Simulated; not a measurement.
# Relaxation: YbNi2

The command:

```bash
dft run input.yaml --threads 2 --pin off --max-ram 4096MiB --backend cpu --events-out ev --progress --plain --runs-dir out
```

input.yaml:

```yaml
crystal:
  lattice:
    - [0.0, 3.63820506, 3.63820506]
    - [3.63820506, 0.0, 3.63820506]
    - [3.63820506, 3.63820506, 0.0]
  atoms:
    - { symbol: Ni, position: [0.625, 0.625, 0.625], spin: 2.0 }
    - { symbol: Ni, position: [0.125, 0.625, 0.625], spin: 2.0 }
    - { symbol: Ni, position: [0.625, 0.625, 0.125], spin: 2.0 }
    - { symbol: Ni, position: [0.625, 0.125, 0.625], spin: 2.0 }
    - { symbol: Yb, position: [0.0, 0.0, 0.0], spin: 1.0 }
    - { symbol: Yb, position: [0.25, 0.25, 0.25], spin: 1.0 }
  symmetry: { detect: false, time_reversal: true }
kpoints:
  mp_grid: { grid: [6, 6, 6], shift: [0, 0, 0] }
magnetization:
  spin_polarized: true
scf:
  occupations: { method: fermi_dirac, width: 0.0275 }
  lower_state_search: "off"
hamiltonian:
  pseudopotentials: { kind: paw }
  xc: pbe
  hubbard:
    projectors: all-electron-ortho-atomic
    sites:
      - { species: Ni, l: d, u_eff: 3.79 }
      - { species: Yb, l: f, u_eff: 7.33 }
basis:
  ecutwfc: 420
  fft_grid_basis: typed
relax:
  max_steps: 80
  cell: { p_target: 20.0 }
output:
  forces: true
  stress: true
  eigenvalues: true
  bader: true
  populations: true
  elf: true
  write_potential: true
  volumetric_format: npy
  dos:
    e_range: [-12, 8]
    de: 0.05
    projected: { site_lists: { Ni: [Ni], Yb: [Yb] } }
checkpoint:
  read: saved_state
```

Origin of the cell: a known structure type with other elements, at an estimated volume, so it need not be a known compound.

The saved state is a converged single point of the same cell, with its larger moments on Ni1 up, Ni3 up, Ni4 up.

The program first moved the atoms by about 0.01 Å at random, to leave a saddle point that the symmetry would hold.

Excerpt of the output:

```
SCF iter   1: F=—  HF=-50941.089049 eV  Δρ=2.45e-2  dr2=4.94e-2  dr2_m=1.86e-1  M=1.807 μB ∫|m|=2.160 μB
SCF iter   2: F=—  HF=-50941.661027 eV  Δρ=1.73e-2  dr2=2.25e-2  dr2_m=9.23e-2  M=1.808 μB ∫|m|=2.175 μB
SCF iter   3: F=—  HF=-50942.025821 eV  Δρ=1.24e-2  dr2=1.14e-2  dr2_m=4.66e-2  M=1.806 μB ∫|m|=2.190 μB
SCF iter   4: F=—  HF=-50942.273883 eV  Δρ=5.51e-3  dr2=5.19e-3  dr2_m=2.37e-2  M=1.787 μB ∫|m|=2.206 μB  defer=437
SCF iter   5: F=—  HF=-50942.372712 eV  Δρ=3.87e-3  dr2=4.24e-4  dr2_m=1.25e-2  M=1.794 μB ∫|m|=2.218 μB  defer=1718
SCF iter   6: F=—  HF=-50942.422852 eV  Δρ=2.78e-3  dr2=4.26e-4  dr2_m=6.62e-3  M=1.798 μB ∫|m|=2.225 μB  defer=2186
[… 30 lines left out …]
SCF iter  37: F=—  HF=-50942.475374 eV  Δρ=1.16e-5  dr2=1.11e-7  dr2_m=3.47e-8  M=1.816 μB ∫|m|=2.251 μB  defer=2274
SCF iter  38: F=—  HF=-50942.475374 eV  Δρ=1.23e-5  dr2=2.54e-7  dr2_m=3.07e-8  M=1.816 μB ∫|m|=2.251 μB
SCF iter  39: F=—  HF=-50942.475374 eV  Δρ=1.80e-5  dr2=4.77e-7  dr2_m=2.81e-8  M=1.816 μB ∫|m|=2.251 μB
SCF iter  40: F=—  HF=-50942.475374 eV  Δρ=1.92e-5  dr2=5.03e-7  dr2_m=4.01e-8  M=1.816 μB ∫|m|=2.251 μB
SCF iter  41: F=-50942.475374 eV  HF=-50942.475374 eV  Δρ=6.88e-6  dr2=3.71e-8  dr2_m=1.31e-8  M=1.816 μB ∫|m|=2.251 μB
SCF iter  42: F=-50942.475374 eV  HF=-50942.475374 eV  Δρ=4.47e-6  dr2=1.10e-8  dr2_m=7.44e-9  M=1.816 μB ∫|m|=2.251 μB
relax step   1: F+E_penalty+E_count = -50942.473750 eV  Δ(F+E_penalty+E_count) = +0.000e0 eV  max|allowed force component| = 1.122e-1 eV/Å  Δτ_max = 0.0000 Å  P = +2.020 GPa  Ω = 96.314 Å³  ( […]
relax step   2: F+E_penalty+E_count = -50941.896766 eV  Δ(F+E_penalty+E_count) = +5.770e-1 eV  max|allowed force component| = 1.651e-1 eV/Å  Δτ_max = 0.0174 Å  P = +16.693 GPa  Ω = 84.341 Å³ […]
relax step   3: F+E_penalty+E_count = -50941.595713 eV  Δ(F+E_penalty+E_count) = +3.011e-1 eV  max|allowed force component| = 3.181e-1 eV/Å  Δτ_max = 0.0457 Å  P = +21.967 GPa  Ω = 81.760 Å³ […]
relax step   4: F+E_penalty+E_count = -50941.706577 eV  Δ(F+E_penalty+E_count) = -1.109e-1 eV  max|allowed force component| = 6.339e-2 eV/Å  Δτ_max = 0.0326 Å  P = +20.359 GPa  Ω = 82.538 Å³ […]
relax step   5: F+E_penalty+E_count = -50941.732384 eV  Δ(F+E_penalty+E_count) = -2.581e-2 eV  max|allowed force component| = 4.056e-3 eV/Å  Δτ_max = 0.0060 Å  P = +19.991 GPa  Ω = 82.739 Å³ […]
relax step   6: F+E_penalty+E_count = -50941.732617 eV  Δ(F+E_penalty+E_count) = -2.334e-4 eV  max|allowed force component| = 6.139e-3 eV/Å  Δτ_max = 0.0016 Å  P = +20.016 GPa  Ω = 82.741 Å³ […]
relax step   7: F+E_penalty+E_count = -50941.725072 eV  Δ(F+E_penalty+E_count) = +7.546e-3 eV  max|allowed force component| = 6.216e-3 eV/Å  Δτ_max = 0.0000 Å  P = +20.010 GPa  Ω = 82.741 Å³  stress off target by 4.18e-2 GPa […]
WARN: the relaxation ended near the 48 symmetry operations of its rattled start. A stable structure does so, and so can a saddle point along a move or strain that wasn't checked. `relax.rando […]
SCF 8 converged in 25 iterations: F = -50941.725072 eV  dr2 = 1.25e-11
basis re-selected at this cell: Δ(F+E_penalty+E_count) = +7.546e-3 eV, ΔP = -0.006 GPa vs the last step (what re-selecting the basis moved, of the pressure what is left beyond the Pulay corre […]
SCF converged after 25 iterations
Magnetization: 1.8076 μB (60.9038 up, 59.0962 down)
Absolute magnetization: 2.1404 μB (∫|ρ↑−ρ↓|, with the PAW one-centre terms)
Spin contamination: 0.1165 ħ² per cell (⟨S²⟩ above its minimum at these occupations)
Per-site moments (μB) at R_I (Å): [(0.601113, 0.995576), (0.114290, 1.022332), (0.601295, 0.995387), (0.601338, 0.995387), (-0.007659, 1.170544), (-0.007659, 1.170540)]
Free energy (F): -50941.725072 eV
Harris-Foulkes:  -50941.725072 eV  (|F-HF|=2.18e-11)
Internal energy: -50941.720723 eV  (E = F + TS)
E sigma→0 (E₀):  -50941.722897 eV
Entropy (-TS):   -0.004349 eV (-0.725 meV/atom)
Fermi energy:    18.852690 eV
--- Per-component energies (eV) ---
  E_band       = -700.025151
  E_kinetic    = 1871.951242
  E_local      = -23826.738682  (includes V_loc(G=0)·N_el)
  E_nonlocal   = 3677.407209
  E_hartree    = 10253.899479
  E_xc         = -673.257536
  E_vxc        = -854.187326  (∫ρ·V_xc dr)
  E_hubbard    = 6.819008  (on-site DFT+U / exact-exchange correction)
  E_vhub       = -155.922220  (the Hubbard potential's part of the band-sum identity)
  E_paw        = -21256.126990  (= ΣΔE_a)
  E_vpaw       = -1920.336334  (= ΣTr[D̂ρ^β])
  E_aug_tail   = 0.002207  (compensation charges beyond the density's cutoff)
  E_ewald      = -20995.676659
  E_smearing   = -0.004349  (= −TS)
  Σ components = -50941.725072   (vs F -50941.725072, Δ=0.00e0)
--- Forces (eV/Å), atoms counted from 1 ---
  atom   1  Ni     0.000037    -0.000113     0.000477
  atom   2  Ni     0.000005    -0.000177    -0.000111
  atom   3  Ni    -0.000265     0.000066    -0.000259
  atom   4  Ni     0.000068     0.000349     0.000129
  atom   5  Yb    -0.003101     0.005471     0.005980
  atom   6  Yb     0.003255    -0.005596    -0.006216
  max |Σ_I F_I| component: 4.11e-9 eV/Å
--- Stress (GPa, compression-positive) ---
       19.972615       0.000500      -0.001916
        0.000500      20.028000       0.012868
       -0.001915       0.012868      20.029753
  P = ⅓ Tr σ = 20.0101 GPa (200.101 kbar)
Occupation matrices written to <dir>
--- Relaxed structure (6 steps of the walk, 6 accepted, 1 SCFs on fresh bases) ---
  F+E_penalty+E_count = -50941.725072 eV   max|allowed force component| = 6.216e-3 eV/Å   (the final SCF, on the basis selected at the relaxed cell)
  cell:  # Å, volume = 82.7405 Å³
    - [-0.092518, 3.504427, 3.504364]
    - [3.414308, -0.000394, 3.412240]
    - [3.414242, 3.412238, -0.000329]
  atoms:
    - { symbol: Ni, position: [0.625948, 0.624895, 0.625325] }
    - { symbol: Ni, position: [0.125952, 0.624910, 0.625316] }
    - { symbol: Ni, position: [0.625951, 0.624921, 0.125313] }
    - { symbol: Ni, position: [0.625946, 0.124909, 0.625306] }
    - { symbol: Yb, position: [-0.004939, 0.001841, 0.002262] }
    - { symbol: Yb, position: [0.256847, 0.247977, 0.248366] }
--- Löwdin populations: 6 sites ---
  site symbol       q [e]    m [muB]
     0     Ni     17.5379     0.5905
     1     Ni     17.6939     0.1050
     2     Ni     17.5379     0.5906
     3     Ni     17.5379     0.5907
     4     Yb     24.5516    -0.0143
     5     Yb     24.5516    -0.0143
  spilling = 0.004911 (of n_electrons = 120.000000)
--- Bader charges: 6 sites ---
  site symbol  charge [e]  shift [e]    m [muB]
     0     Ni     -0.4820     0.0002     0.5735
     1     Ni     -0.6456     0.0007     0.1197
     2     Ni     -0.4817     0.0002     0.5737
     3     Ni     -0.4818     0.0002     0.5737
     4     Yb      1.0455     0.0000    -0.0165
     5     Yb      1.0455     0.0000    -0.0165
  estimated error of the sums over rays = 3.9e-4 e
```

The starting structure.

Space group Fd-3m (No. 227); the run's cell has a = 5.145 Å, b = 5.145 Å, c = 5.145 Å, α = 60.00°, β = 60.00°, γ = 60.00°. Shortest distances: Ni–Ni 2.57 Å, Ni–Yb 3.02 Å, Yb–Yb 3.15 Å.

After:

Space group R-3m (No. 166); the run's cell has a = 4.957 Å, b = 4.827 Å, c = 4.827 Å, α = 59.99°, β = 60.89°, γ = 60.89°. Shortest distances: Ni–Ni 2.41 Å, Ni–Yb 2.84 Å, Yb–Yb 2.99 Å.

| Item | Value |
| --- | --- |
| Enthalpy lowered by | 157.6 meV/atom |
| Volume change | -14.09 % |
| Final pressure | 20.01 GPa |
| Relaxation steps listed | 7 |
| Site moments at the end (small spheres, which read low) | Ni1 +0.6, Ni3 +0.6, Ni4 +0.6 μB |
| Total moment | 1.81 μB |

Caveats: no spin-orbit coupling, though heavy elements are present; the displaced walk ended near the symmetry of the start; the magnetic state was chosen at the start cell and may not be the lowest after relaxing; the program displaced the start to leave a saddle point.

The run took 45 min on 2 threads of Arm Neoverse V1, on a shared host, peak memory 1.7 GiB, from a saved density.
